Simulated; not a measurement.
The elements of this relaxed trial crystal are hidden behind letters.

```
lattice vectors (Å)
   3.8209    0.0000    0.0000
   0.0000    3.8209    0.0000
   0.0000    0.0000    6.6877
fractional positions
X 0.0000 0.0000 0.0000
X 0.5000 0.5000 0.8150
X 0.5000 0.5000 0.1850
Z 0.0000 0.0000 0.5000
Q 0.0000 0.5000 0.7907
Q 0.5000 0.0000 0.7907
Q 0.0000 0.5000 0.2093
Q 0.5000 0.0000 0.2093
```

Theory: DFT PBE, scalar-relativistic, plane waves, PAW. Settings of the last relaxation (8-atom cell): 420 eV, 8×8×6 k points, Gaussian smearing of 0.10 eV, collinear spin.

- Space group: P4/mmm (No. 123)
- Conventional cell: a = 3.821 Å, c = 6.688 Å
- Volume per atom: 12.20 Å³
- Density: 7.46 g/cm³
- Formation energy: −0.86 eV/atom
- Gap on the 8×8×6 mesh of the 8-atom cell: 0 eV (a metal)
- Net moment per atom: 1.27 μB

Energies are uncorrected and count from the elements' standard states at the same level.

Question: X is a d-block element of period 4, Z is a p-block element of period 6 and Q is a p-block element of period 2. Which elements are they?

Answer: X = Fe, Z = Pb, Q = O, so the formula is Fe3PbO4. Density times volume gives a mean mass of 7.46 × 12.20/1.6605 = 54.8 u per atom, and this set has 54.8 u. Around Fe on a site of symmetry 4/mmm lie 8 O at 2.37 Å; Pb has 8 O at 2.73 Å; O has 2 Fe at 1.92 Å, 2 Fe at 2.37 Å, 5 O at 2.70–2.80 Å and 2 Pb at 2.73 Å; 1 more site not described. Other sets within the hints have nearly the same mass, so mass alone doesn't settle it; this one was computed.

Spin–orbit coupling, which can matter for Pb, is left out. In such compounds of Fe a zero gap at this level may well be an artefact, since no Hubbard U is applied. Another magnetic order may lie lower. Symmetry constrained the relaxation, so the result can be a saddle point.

Timing: of two of the runs behind this (PBE cell relaxation; inputs of 8 atoms), the shorter needed 2.2 min of wall time and the longer 4.4 min, on one thread of Intel Xeon 6975P-C (Granite Rapids). Launch command: `dft run input.yaml --threads 1 --pin off --max-ram 2560MiB --backend cpu --events-out ev --progress --plain --runs-dir out`. The hosts were shared, so the times are rough. The program was a development build.
